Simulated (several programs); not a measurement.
# What each method gives for Ga₂AsP (ordering on zincblende)

An ordered 8-atom cell of Ga₂AsP on the zincblende lattice (P-4m2), relaxed with r2SCAN in the unnamed code, was computed with several methods. It is tetragonal, P-4m2 (No. 115); conventional cell a = 3.932 Å, c = 11.104 Å, 21.46 Å³ an atom. P has 4 Ga at 2.38 Å; Ga has 4 P at 2.38 Å; Ga has 2 P at 2.38 Å and 2 As at 2.44 Å; As has 4 Ga at 2.43–2.44 Å; Ga has 4 As at 2.43 Å. No spin polarisation and no zero-point or thermal motion; the cell was built from a prototype and may be hypothetical.

```yaml
crystal:
  lattice:
    - [3.93209, 0.00000, 0.00000]
    - [0.00000, 3.93209, 0.00000]
    - [0.00000, 0.00000, 11.10391]
  atoms:
    - { symbol: P, position: [0.50000, 0.00000, 0.12071] }
    - { symbol: Ga, position: [0.50000, 0.50000, 0.00000] }
    - { symbol: P, position: [0.00000, 0.50000, 0.87929] }
    - { symbol: Ga, position: [0.00000, 0.00000, 0.75873] }
    - { symbol: As, position: [0.50000, 0.00000, 0.62926] }
    - { symbol: Ga, position: [0.50000, 0.50000, 0.50000] }
    - { symbol: As, position: [0.00000, 0.50000, 0.37074] }
    - { symbol: Ga, position: [0.00000, 0.00000, 0.24127] }
```

Gaps and times are for a single point on this cell; volume and bulk modulus come from each method's own relaxation or energy curve at fixed shape, which is too stiff where a cell has free coordinates or axes. Times are rough, from shared hosts (Arm Neoverse V1; Arm Neoverse V2). A double dagger marks a value from a curve with shape and coordinates held. PM6 (MOPAC), PM7 (MOPAC), GFN1-xTB (tblite), GFN2-xTB (tblite) treat a cluster of cells at its zone centre, which samples few k points: where these miss a band edge, the gap comes out too large for that reason alone. Gaps from k meshes are read at a limited set of points (mesh, symmetry points, PBE's band edges), so each method's own least gap may be somewhat smaller. xTB and the PM methods were fitted mostly to molecules, and can miss a solid's gap by electronvolts. Minimal bases can be far off for gaps. Times of the plane-wave ladder aren't listed, since it ran on unlike processors and cards. GLLB-SC's gap includes the derivative discontinuity. d marks a direct gap, i an indirect one (no mark: not told apart), a dash a value that wasn't computed or didn't pass its checks.

| method | kind | gap (eV) | own volume (Å³/atom) | bulk modulus (GPa) | atoms computed | processor time |
| --- | --- | --- | --- | --- | --- | --- |
| light PBE (260 eV and a coarse mesh) | light plane-wave | 1.05 d | – | – | 8 | 4.3 s |
| GFN1-xTB (tblite) | tight binding | 0.69 | – | – | cluster | – |
| GFN2-xTB (tblite) | tight binding | 2.55 | – | – | cluster | – |
| PM6 (MOPAC) | semi-empirical | 3.96 | – | – | cluster | – |
| PM7 (MOPAC) | semi-empirical | 5.67 | – | – | cluster | – |
| PBE/SZV (CP2K) | small basis | 1.38 d | – | – | 8 | – |
| PBE | semilocal | 1.08 d | 22.23 | 69‡ | 8 | – |
| GLLB-SC (GPAW) | model potential | 1.89 | – | – | 8 | – |
| r2SCAN | semilocal | 1.59 d | 21.46 | 80‡ | 8 | – |
| PBE/DZVP (CP2K) | small basis | 1.05 d | – | – | 8 | – |
| PBE+SOC | semilocal | 1.01 d | – | – | 8 | – |
| PBE0 | hybrid | 2.66 d | – | – | 8 | – |
| HSE06 | hybrid | 2.02 d | – | – | 8 | – |

Against HSE06 (2.02 eV) and with closed or daggered gaps left aside, the nearest gap at the points sampled is that of GLLB-SC (GPAW) (-0.13 eV) and the farthest that of PM7 (MOPAC) (+3.65 eV). HSE06 is only a yardstick of convenience, and nearness to it can be luck.

Only the rows marked +SOC include spin-orbit coupling.
